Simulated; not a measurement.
## MoS2: Field gradients at the nuclei

The cell is a Materials Project structure (computed, not necessarily an observed phase), its atoms then relaxed with PBE in this cell.

Space group P6_3/mmc (No. 194); a = 3.1854, c = 13.1784 Å, γ = 120.00°.

```
site  Wyckoff  site symmetry       x       y       z
  Mo       2b           -6m2  0.0000  0.0000  0.2500
   S       4f            3m.  0.3333  0.6667  0.3684
```

One atom of each set is listed.

Computed with an electronic-structure code: DFT, LDA, plane waves and PAW, scalar-relativistic, collinear spin, 420 eV cutoff, Γ-centred 11×11×3 k-points, Fermi–Dirac smearing 0.02 eV. Start moments as typed (μB): 2 on each Mo, none on the rest.

V_zz is the principal component of the electric field gradient with the largest magnitude, η = (V_xx − V_yy)/V_zz and C_Q = eQV_zz/h.

Mo-97: I = 5/2, Q = 255.0 mb; S-33: I = 3/2, Q = -69.40 mb. Nuclear quadrupole moments: year-2017 set (Pyykkö).

| site | atoms | first shell | V_xx, V_yy, V_zz (10²¹ V/m²) | η | C_Q (MHz) |
| --- | --- | --- | --- | --- | --- |
| Mo | 2 | 6 S at 2.41 Å | 3.87, 3.87, -7.75 | 0.00 | -47.8 |
| S | 4 | 3 Mo at 2.41 Å | 2.81, 2.81, -5.62 | 0.00 | 9.44 |

An axis of threefold or higher order runs through Mo and S, so V_zz lies along it and η is zero.

At this cell the LDA pressure is -6 GPa, so with LDA the cell would shrink if it were relaxed. The largest force is 0.5 eV/Å, so the atoms aren't at the calculated equilibrium and relaxing them would move these values. Without spin–orbit coupling (the program notes it for Mo) the gradients can shift by some per cent, and by up to a factor of two, as the program warns. The start moments die out, and the run ends without spin.

Timing: the run behind this (6 atoms in its input) took 3.7 s of wall time on 4 threads of Intel Xeon 6975P-C (Granite Rapids), with a peak memory of 0.61 GiB. The command was `dft run input.yaml --threads 4 --pin off --max-ram 8192MiB --backend cpu --events-out ev --progress --plain --runs-dir out`. The host was shared, and the program was a development build.
